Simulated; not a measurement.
# ThSi (FeB type): zero-pressure volume and bulk modulus with RPBE

One table from this session's results is given with a row withheld; the runs are named, their logs left out.

Computed with an electronic-structure code (DFT RPBE, scalar-relativistic, plane waves, PAW, unless a step's input says otherwise).

2 further runs of the same task are left out: 1 that didn't finish, 1 set aside as unsound or not needed.

## The starting structure

The structure is orthorhombic, space group Pnma (No. 62). Conventional cell: a = 7.927 Å, b = 4.129 Å, c = 5.884 Å, α = 90.00°, β = 90.00°, γ = 90.00°. Around Th (site symmetry m) lie 7 Si at 3.04 to 3.22 Å. Around Si (site symmetry m) lie 2 Si at 2.64 Å and 7 Th at 3.04 to 3.22 Å.

As a file:

```
CELL_PARAMETERS angstrom
7.92684 0.00000 0.00000
0.00000 4.12942 0.00000
0.00000 0.00000 5.88437
ATOMIC_POSITIONS crystal
Th 0.82087 0.25000 0.12307
Th 0.32087 0.25000 0.37693
Th 0.17913 0.75000 0.87693
Th 0.67913 0.75000 0.62307
Si 0.96087 0.25000 0.62946
Si 0.46087 0.25000 0.87054
Si 0.03913 0.75000 0.37054
Si 0.53913 0.75000 0.12946
```

An earlier run on this cell at PBE gave 0.97 GPa at 24.077 Å³/atom (4×6×4 mesh), no gap.

The first run:

Input file input.yaml:

```yaml
crystal:
  lattice:
    - [7.9268355902, 0.0, 0.0]
    - [0.0, 4.1294206873, 0.0]
    - [0.0, 0.0, 5.8843672868]
  atoms:
    - { symbol: Th, position: [0.8208663192, 0.25, 0.1230701664] }
    - { symbol: Th, position: [0.3208663192, 0.25, 0.3769298336] }
    - { symbol: Th, position: [0.1791336808, 0.75, 0.8769298336] }
    - { symbol: Th, position: [0.6791336808, 0.75, 0.6230701664] }
    - { symbol: Si, position: [-0.039133456, 0.25, 0.629458222] }
    - { symbol: Si, position: [0.460866544, 0.25, 0.870541778] }
    - { symbol: Si, position: [1.039133456, 0.75, 0.370541778] }
    - { symbol: Si, position: [0.539133456, 0.75, 0.129458222] }
basis:
  ecutwfc: 420
  ecutrho_ratio: 4
kpoints:
  mp_grid: { grid: [4, 6, 4] }
hamiltonian:
  xc: rpbe
scf:
  occupations: { method: gaussian, width: 0.05 }
output:
  forces: true
  stress: true
  eigenvalues: true
relax:
  f_tol: 0.02
  max_steps: 40
  cell: { stress_tol: 0.2, fix: [volume] }
```

Started as:

```
dft run input.yaml --threads 8 --pin off --max-ram 12288MiB --backend cpu --events-out ev --progress --plain --runs-dir out
```

Steps of the session up to this table: At the given cell; Stepping to 24.485 Å³/atom; Stepping to 24.708 Å³/atom; Volume × 0.98 of the new zero; Volume × 1.02 of the new zero; Volume × 0.96 of the new zero; Volume × 1.04 of the new zero.

One of the session's tables, all rows but one given; the rest of the session is left out.

It belongs to the step «Energy and pressure against volume». 

| volume (Å³/atom) | energy (meV/atom) | pressure (GPa) |
| --- | --- | --- |
| 23.720 | 12.23 | 4.08 |
| 24.214 | ? | ? |
| 24.708 | 0.00 | 0.03 |
| 25.202 | 2.59 | -1.71 |
| 25.696 | 10.33 | -3.30 |

**Question.** Estimate the row for volume (Å³/atom) = 24.214.

Worked estimate for «energy (meV/atom)». A straight line through the neighbours (23.720, 12.23) and (24.708, 0.00) gives 12.23 + (0.00 − 12.23) × (24.214 − 23.720) / (24.708 − 23.720) = 6.12; a parabola fitted to 3 rows on both sides gives 3.21.

The run gave: energy (meV/atom): 2.99; pressure (GPa): 1.95. In «energy (meV/atom)» the line misses by +3.13 and the parabola by +0.22.

Wall times with 8 atoms in the input, where recorded: RPBE fixed-volume relaxation (7 runs), 7.3 to 19 s each; PBE fixed-volume relaxation, 49 s. They ran on 8 threads of Arm Neoverse V1. The times give a sense of scale, and aren't a controlled comparison. The hosts were shared with other jobs. The program was a development build.
